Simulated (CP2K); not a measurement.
# MoSe2 at PBE/SZV: moving one setting at a time, part 2 of 2

Which settings matter? One reference run, then one change at a time; some changes are unwise on purpose.

CP2K 2026.2. Earlier steps stand in the parts before.

**6. Change: ALPHA = 0.6**

Input file run.inp:

```
&GLOBAL
 PROJECT run
 RUN_TYPE ENERGY_FORCE
 PRINT_LEVEL LOW
&END GLOBAL
&FORCE_EVAL
 METHOD QS
 STRESS_TENSOR ANALYTICAL
 &DFT
  BASIS_SET_FILE_NAME BASIS_MOLOPT
  POTENTIAL_FILE_NAME GTH_POTENTIALS
  &QS
   EXTRAPOLATION USE_GUESS
  &END QS
  &MGRID
   CUTOFF 350
   REL_CUTOFF 50
  &END MGRID
  &XC
   &XC_FUNCTIONAL PBE
   &END XC_FUNCTIONAL
  &END XC
  &KPOINTS
   SCHEME MONKHORST-PACK 5 5 5
   SYMMETRY F
   FULL_GRID F
  &END KPOINTS
  &SCF
   ADDED_MOS 9
   EPS_SCF 1e-6
   MAX_SCF 80
   &DIAGONALIZATION
   &END DIAGONALIZATION
   &MIXING
    METHOD BROYDEN_MIXING
    ALPHA 0.6
   &END MIXING
   &SMEAR
    METHOD FERMI_DIRAC
    ELECTRONIC_TEMPERATURE [K] 232
   &END SMEAR
   &PRINT
    &ITERATION_INFO
    &END ITERATION_INFO
   &END PRINT
  &END SCF
  &PRINT
   &BAND_STRUCTURE
    FILE_NAME bands.bs
    ADDED_MOS 6
    &KPOINT_SET
     UNITS B_VECTOR
     SPECIAL_POINT 0.00000000 0.00000000 0.00000000
     NPOINTS 0
    &END KPOINT_SET
    &KPOINT_SET
     UNITS B_VECTOR
     SPECIAL_POINT -0.50000000 -0.50000000 -0.50000000
     NPOINTS 0
    &END KPOINT_SET
    &KPOINT_SET
     UNITS B_VECTOR
     SPECIAL_POINT -0.50000000 -0.18091285 -0.81908715
     NPOINTS 0
    &END KPOINT_SET
    &KPOINT_SET
     UNITS B_VECTOR
     SPECIAL_POINT -0.18091285 0.18091285 -0.50000000
     NPOINTS 0
    &END KPOINT_SET
    &KPOINT_SET
     UNITS B_VECTOR
     SPECIAL_POINT 0.00000000 0.00000000 -0.50000000
     NPOINTS 0
    &END KPOINT_SET
    &KPOINT_SET
     UNITS B_VECTOR
     SPECIAL_POINT 0.00000000 0.34045643 -0.34045643
     NPOINTS 0
    &END KPOINT_SET
    &KPOINT_SET
     UNITS B_VECTOR
     SPECIAL_POINT -0.34045643 0.00000000 -0.65954357
     NPOINTS 0
    &END KPOINT_SET
    &KPOINT_SET
     UNITS B_VECTOR
     SPECIAL_POINT -0.50000000 0.00000000 -0.50000000
     NPOINTS 0
    &END KPOINT_SET
    &KPOINT_SET
     UNITS B_VECTOR
     SPECIAL_POINT 0.00000000 0.18750000 -0.18750000
     NPOINTS 0
    &END KPOINT_SET
    &KPOINT_SET
     UNITS B_VECTOR
     SPECIAL_POINT -0.16282157 0.16282157 -0.50000000
     NPOINTS 0
    &END KPOINT_SET
   &END BAND_STRUCTURE
  &END PRINT
 &END DFT
 &SUBSYS
  &CELL
   A 6.80661565 0.00000000 0.00000000
   B 6.00262370 3.20913155 0.00000000
   C 6.00262370 1.50385270 2.83495192
  &END CELL
  &COORD
   SCALED
   Mo -0.00002181 -0.00002181 -0.00002181
   Se 0.41782925 0.41782925 0.41782925
   Se 0.24885923 0.24885923 0.24885923
  &END COORD
  &KIND Mo
   BASIS_SET SZV-MOLOPT-SR-GTH
   POTENTIAL GTH-PBE
  &END KIND
  &KIND Se
   BASIS_SET SZV-MOLOPT-SR-GTH
   POTENTIAL GTH-PBE
  &END KIND
 &END SUBSYS
 &PRINT
  &STRESS_TENSOR
  &END STRESS_TENSOR
  &FORCES
  &END FORCES
 &END PRINT
&END FORCE_EVAL
```

Run with:

```console
> cp2k.psmp -i run.inp
```

The program printed, shortened:

```text
[...]
 CP2K| version string:                                       CP2K version 2026.2
[...]
                             - Atoms:                                          3
[...]
                             - Spherical basis functions:                     18
[...]
 Number of electrons:                                                         26
[...]
     1 NoMix/Diag. 0.60E+00    0.8     0.88399167       -87.2193578926 -8.72E+01
[...]
    12 Broy./Diag. 0.60E+00    1.4     0.00000075       -87.0077725116  3.05E-06
  *** SCF run converged in    12 steps ***
[...]
  Overlap energy of the core charge distribution:               0.00000000008449
  Self energy of the core charge distribution:               -168.40788937088979
  Core Hamiltonian energy:                                     39.49665192220758
  Hartree energy:                                              54.20965307090292
  Exchange-correlation energy:                                -12.30618813393077
  Electronic entropic energy:                                  -0.00000000000018
  Fermi energy:                                                 0.34025693439791
  Total energy:                                               -87.00777251162575
  Total energy (extrapolated to T->0):                        -87.00777251162566
[...]
 ENERGY| Total FORCE_EVAL ( QS ) energy [hartree]            -87.007770504920728
 FORCES| Atomic forces [hartree/bohr]
 FORCES|   Atom     x               y               z               |f|
 FORCES|      1 -1.88093311E-04 -4.71207008E-05 -2.83665832E-05   1.95969684E-04
 FORCES|      2  2.81238919E-02  7.04599632E-03  4.23832499E-03   2.93012416E-02
 FORCES|      3 -2.79360828E-02 -6.99894682E-03 -4.21000124E-03   2.91055680E-02
 FORCES| Sum    -2.84208822E-07 -7.12029991E-08 -4.28298732E-08
 FORCES| Total atomic force                                       2.96106265E-07
 STRESS| Analytical stress tensor [bar]
 STRESS|                        x                   y                   z
 STRESS|      x        1.52185230331E+05   1.75522953508E+03   1.05581012241E+03
 STRESS|      y        1.75522953508E+03   1.45618242545E+05   2.64414362281E+02
 STRESS|      z        1.05581012241E+03   2.64414362281E+02   1.45338406209E+05
 STRESS| 1/3 Trace                                             1.47713959695E+05
 STRESS| Determinant                                           3.22021679128E+15
[...]
```

Run time: 19 s. Hardware: 2 threads of Arm Neoverse V1, shared host; peak memory 0.42 GiB.

Against the reference run the gap moves by 0.00 eV and the energy by 0.0 meV/atom.

**7. Change: CUTOFF = 1000**

Edit run.inp of step 6 so:

```diff
@@ -15,3 +15,3 @@
   &MGRID
-   CUTOFF 350
+   CUTOFF 1000
    REL_CUTOFF 50
@@ -35,3 +35,3 @@
     METHOD BROYDEN_MIXING
-    ALPHA 0.6
+    ALPHA 0.3
    &END MIXING
```

Run with:

```console
> cp2k.psmp -i run.inp
```

The program printed, shortened:

```text
[...]
 CP2K| version string:                                       CP2K version 2026.2
[...]
                             - Atoms:                                          3
[...]
                             - Spherical basis functions:                     18
[...]
 Number of electrons:                                                         26
[...]
     1 NoMix/Diag. 0.30E+00    2.3     0.88399328       -87.2193581854 -8.72E+01
[...]
    12 Broy./Diag. 0.30E+00    3.6     0.00000064       -87.0077754987  1.63E-06
  *** SCF run converged in    12 steps ***
[...]
  Overlap energy of the core charge distribution:               0.00000000008449
  Self energy of the core charge distribution:               -168.40788937088979
  Core Hamiltonian energy:                                     39.49665196589965
  Hartree energy:                                              54.20965031675325
  Exchange-correlation energy:                                -12.30618841054033
  Electronic entropic energy:                                  -0.00000000000018
  Fermi energy:                                                 0.34025641106971
  Total energy:                                               -87.00777549869291
  Total energy (extrapolated to T->0):                        -87.00777549869282
[...]
 ENERGY| Total FORCE_EVAL ( QS ) energy [hartree]            -87.007770818955734
 FORCES| Atomic forces [hartree/bohr]
 FORCES|   Atom     x               y               z               |f|
 FORCES|      1 -1.87689400E-04 -4.70195078E-05 -2.83057134E-05   1.95548864E-04
 FORCES|      2  2.81249458E-02  7.04626036E-03  4.23848382E-03   2.93023396E-02
 FORCES|      3 -2.79372565E-02 -6.99924087E-03 -4.21017812E-03   2.91067909E-02
 FORCES| Sum    -7.17275198E-11 -1.78497070E-11 -1.09537518E-11
 FORCES| Total atomic force                                       7.47223782E-11
 STRESS| Analytical stress tensor [bar]
 STRESS|                        x                   y                   z
 STRESS|      x        1.52183851620E+05   1.75488417610E+03   1.05560238173E+03
 STRESS|      y        1.75488417610E+03   1.45618155813E+05   2.64362316825E+02
 STRESS|      z        1.05560238173E+03   2.64362316825E+02   1.45338374694E+05
 STRESS| 1/3 Trace                                             1.47713460709E+05
 STRESS| Determinant                                           3.22018523956E+15
[...]
```

Run time: 49 s. Hardware: 2 threads of Arm Neoverse V1, shared host; peak memory 1.5 GiB.

Against the reference run the gap moves by 0.00 eV and the energy by 0.0 meV/atom.

**8. Change: CHARGE = 1**

Edit run.inp of step 7 so:

```diff
@@ -9,2 +9,3 @@
  &DFT
+  CHARGE 1
   BASIS_SET_FILE_NAME BASIS_MOLOPT
@@ -15,3 +16,3 @@
   &MGRID
-   CUTOFF 1000
+   CUTOFF 350
    REL_CUTOFF 50
```

Run with:

```console
> cp2k.psmp -i run.inp
```

The program printed, shortened:

```text
[...]
 CP2K| version string:                                       CP2K version 2026.2
[...]
                             - Atoms:                                          3
[...]
                             - Spherical basis functions:                     18
[...]
 Number of electrons:                                                         25
[...]
     1 NoMix/Diag. 0.30E+00    0.8     0.75037161       -86.9294783793 -8.69E+01
[...]
    14 Broy./Diag. 0.30E+00    1.4     0.00000035       -87.2905621853  1.62E-06
  *** SCF run converged in    14 steps ***
[...]
  Overlap energy of the core charge distribution:               0.00000000008449
  Self energy of the core charge distribution:               -168.40788937088979
  Core Hamiltonian energy:                                     38.24212347914229
  Hartree energy:                                              54.67745049941980
  Exchange-correlation energy:                                -11.80200087175530
  Electronic entropic energy:                                  -0.00024592060966
  Fermi energy:                                                 0.26802123506951
  Total energy:                                               -87.29056218526186
  Total energy (extrapolated to T->0):                        -87.29043922495703
[...]
 ENERGY| Total FORCE_EVAL ( QS ) energy [hartree]            -87.290562703342232
 FORCES| Atomic forces [hartree/bohr]
 FORCES|   Atom     x               y               z               |f|
 FORCES|      1 -8.34330726E-04 -2.08857236E-04 -1.25641718E-04   8.69203628E-04
 FORCES|      2  3.65076059E-02  9.14631519E-03  5.50171213E-03   3.80358937E-02
 FORCES|      3 -3.56735711E-02 -8.93753210E-03 -5.37611502E-03   3.71669984E-02
 FORCES| Sum    -2.95966340E-07 -7.41487836E-08 -4.46019160E-08
 FORCES| Total atomic force                                       3.08356040E-07
 STRESS| Analytical stress tensor [bar]
 STRESS|                        x                   y                   z
 STRESS|      x       -2.37738704553E+05  -1.58707178978E+04  -9.54655207072E+03
 STRESS|      y       -1.58707178978E+04  -1.78367244678E+05  -2.39141098601E+03
 STRESS|      z       -9.54655207072E+03  -2.39141098601E+03  -1.75829873864E+05
 STRESS| 1/3 Trace                                            -1.97311941032E+05
 STRESS| Determinant                                          -7.39485151748E+15
[...]
```

Wall time 22 s (2 threads of Arm Neoverse V1, shared host); peak memory 0.42 GiB.

A charged periodic cell is another system, so nothing is compared.

**9. Results**

What follows sums up all 2 parts.

| change | ends | gap (eV) | energy (meV/atom) | pressure (GPa) | time |
| --- | --- | --- | --- | --- | --- |
| none | converged | 0.66 | 0 | 14.8 | 19 s |
| ELECTRONIC_TEMPERATURE = 50 | converged | 0.00 | 0.0 | 0.0 | 19 s |
| KPOINTS = 4x4x4 | converged | 0.00 | -15.9 | -0.3 | 19 s |
| REL_CUTOFF = 30 | converged | 0.00 | -0.4 | +0.1 | 14 s |
| ALPHA = 0.6 | converged | 0.00 | 0.0 | 0.0 | 19 s |
| CUTOFF = 1000 | converged | 0.00 | 0.0 | 0.0 | 49 s |
| CHARGE = 1 | converged | – | – | – | 22 s |

The first row holds values, the others changes from it. Keys are the program's: temperature in eV (tblite) or K (CP2K), cutoffs in Ry, CUTOFP in Å. Among the numerical settings, KPOINTS = 4x4x4 moves the energy most (-15.9 meV/atom). The changed runs test settings; they are no properties of the crystal.
